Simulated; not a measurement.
**CsI at -0.4 GPa (stress–strain coefficients): relaxed-ion elastic tensor**

Theory: DFT PBEsol, spin-orbit coupling, plane waves, PAW. Settings: 420 eV plane-wave cutoff, Γ-centred 6×6×6 mesh, fixed occupations. Spin–orbit coupling included, no magnetic order.

The cell is fixed (symmetry leaves no force on the atoms) and stands under -0.4 GPa:
```yaml
crystal:
  lattice:
    - [0.00000, 3.87000, 3.87000]
    - [3.87000, 0.00000, 3.87000]
    - [3.87000, 3.87000, 0.00000]
  atoms:
    - { symbol: Cs, position: [0.00000, 0.00000, 0.00000] }
    - { symbol: I, position: [0.50000, 0.50000, 0.50000] }
```

The cell is the ideal cubic rocksalt prototype; this isn't the usual structure of the compound.

Question: Give the relaxed-ion elastic constants (GPa, Voigt order xx yy zz yz xz xy, on the axes of the cell above).

Answer:
```
19.7  2.3  2.3  0.0  0.0  0.0
 2.3 19.7  2.3  0.0  0.0  0.0
 2.3  2.3 19.7  0.0  0.0  0.0
 0.0  0.0  0.0  2.4  0.0  0.0
 0.0  0.0  0.0  0.0  2.4  0.0
 0.0  0.0  0.0  0.0  0.0  2.4
```

Question: Is the crystal stable against homogeneous strain?

Answer: Yes: the least eigenvalue of the tensor is 2.4 GPa.

Question: And the moduli of a polycrystal (Hill averages)?

Answer: B = 8 GPa, G = 4 GPa, E = 11 GPa, ν = 0.28.

Cost: 1 run of about 2.6 core-minutes, on Intel Xeon Processor @ 2.50GHz (Skylake/Cascade Lake) (shared hosts).